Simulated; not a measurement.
These are results of DFT PBE, scalar-relativistic, plane waves, PAW, not measurements. All cells share a 420 eV cutoff and Γ-centred k meshes spaced at most about 0.3 Å⁻¹ (about 0.25 or finer for metals, 2π included). Collinear spin in cells that started with moments and kept them past the coarse steps, no spin elsewhere.

Temperature and zero-point effects are left out. All come from trial cells, and lower structures may exist.

Question: Order these relaxed structures of YF₄ by energy, lowest first, with the energy over the lowest of them.
1.

```
CELL_PARAMETERS angstrom
3.12973 -4.69272 0.00000
3.12973 4.69272 0.00000
0.00000 0.00000 3.52500
ATOMIC_POSITIONS crystal
Y 0.00000 0.00000 0.00000
F 0.34828 0.34828 0.00000
F 0.65172 0.65172 0.00000
F 0.13995 0.86005 0.50000
F 0.86005 0.13995 0.50000
```

2.

```
CELL_PARAMETERS angstrom
-2.63303 2.63303 2.63303
2.63303 -2.63303 2.63303
2.63303 2.63303 -2.63303
ATOMIC_POSITIONS crystal
Y 0.00000 0.00000 0.00000
F 0.50000 0.50000 0.50000
F 0.50000 0.00000 0.00000
F 0.00000 0.00000 0.50000
F 0.00000 0.50000 0.00000
```

3.

```
CELL_PARAMETERS angstrom
3.83496 0.00000 0.00000
-1.91748 3.32117 0.00000
0.00000 0.00000 5.51930
ATOMIC_POSITIONS crystal
Y 0.00000 0.00000 0.00000
F 0.33333 0.66667 0.89260
F 0.66667 0.33333 0.10740
F 0.33333 0.66667 0.31895
F 0.66667 0.33333 0.68105
```

4.

```
CELL_PARAMETERS angstrom
-2.16861 2.16861 4.63628
2.16861 -2.16861 4.63628
2.16861 2.16861 -4.63628
ATOMIC_POSITIONS crystal
Y 0.00000 0.00000 0.00000
F 0.24181 0.24181 0.00000
F 0.75819 0.75819 0.00000
F 0.50000 0.00000 0.50000
F 0.00000 0.50000 0.50000
```

Answer: 2 (0 meV/atom), 4 (94 meV/atom), 1 (176 meV/atom), 3 (327 meV/atom). Forms: 2 Im-3m, moments up to 0.3 μB; 4 I4/mmm, moments up to 0.5 μB; 1 Cmmm, moments up to 0.5 μB; 3 P-3m1, moments up to 0.4 μB. Counting F atoms around Y (those within 1.25 times the shortest such distance or 1.15 times the sum of covalent radii; a plus sign parts nearer from farther groups): cell 2 has Y 8; cell 4 has Y 6; cell 1 has Y 6; cell 3 has Y 6+6.

No dispersion correction is applied, so the spacing and binding between layers, chains or molecules are poorly described (I4/mmm, Cmmm, P-3m1), and this can change margins and order among such cells. Another magnetic order may lie lower. Cells relaxed within their symmetry can be saddle points. Some types were kept out of the candidates beforehand, so the set may lack a known form.

Run times: 4 of the runs behind this (PBE cell relaxation; inputs of 5 atoms) took 8.4 to 75 s of wall time each, on one thread of AMD EPYC 9R45 (Zen 5). Launch command: `dft run input.yaml --threads 1 --pin off --max-ram 2560MiB --backend cpu --events-out ev --progress --plain --runs-dir out`. The hosts were shared, so the times are rough. The program was a development build.
